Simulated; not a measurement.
## Kick test of a cell of Al₃Cu

The cell was found from a structure generator's guess, not taken from experiment.

The calculation used DFT PBE, scalar-relativistic, plane waves, PAW. Settings: cutoff 420 eV, Γ-centred mesh 18×18×18 on the computed 4-atom cell, Gaussian smearing of 0.10 eV; no spin polarisation.

The cell below (4 atoms, space group R-3m (No. 166)) is relaxed within its symmetry.

```
Al Cu
1.0
     1.42818    0.82456    8.60626
    -1.42818    0.82456    8.60626
     0.00000   -1.64912    8.60626
Al Cu
3 1
Direct
  0.74445 0.74445 0.74445
  0.25555 0.25555 0.25555
  0.50000 0.50000 0.50000
  0.00000 0.00000 0.00000
```

For the test a repeat of it with 8 atoms (edges 2.86, 4.95, 8.76 Å) was strained at random (σ = 1.5 % a component), the atoms were moved at random (σ = 0.05 Å), and all was relaxed again on a coarse 8×4×8 mesh (in the run’s order of axes) with 0.20 eV smearing, with no symmetry imposed.

Question: What happens?

Answer: It returns, within 2 meV/atom of the unmoved cell on that mesh and with the same symmetry when read at 0.1 Å (C2/m at 0.01 Å, so small strains and shifts remain). No instability shows in this cell; modes of other wave vectors, which need another repeat, aren't tested.

Wall time of the runs, where recorded: PBE single point (8 atoms), 11 s; PBE cell relaxation (2 runs, 4 to 8 atoms), 96 s to 3 min each. They ran on one thread of Intel Xeon Platinum 8488C (Sapphire Rapids). Each time covers all that its run computed. The hosts were shared, and the program was a development build.
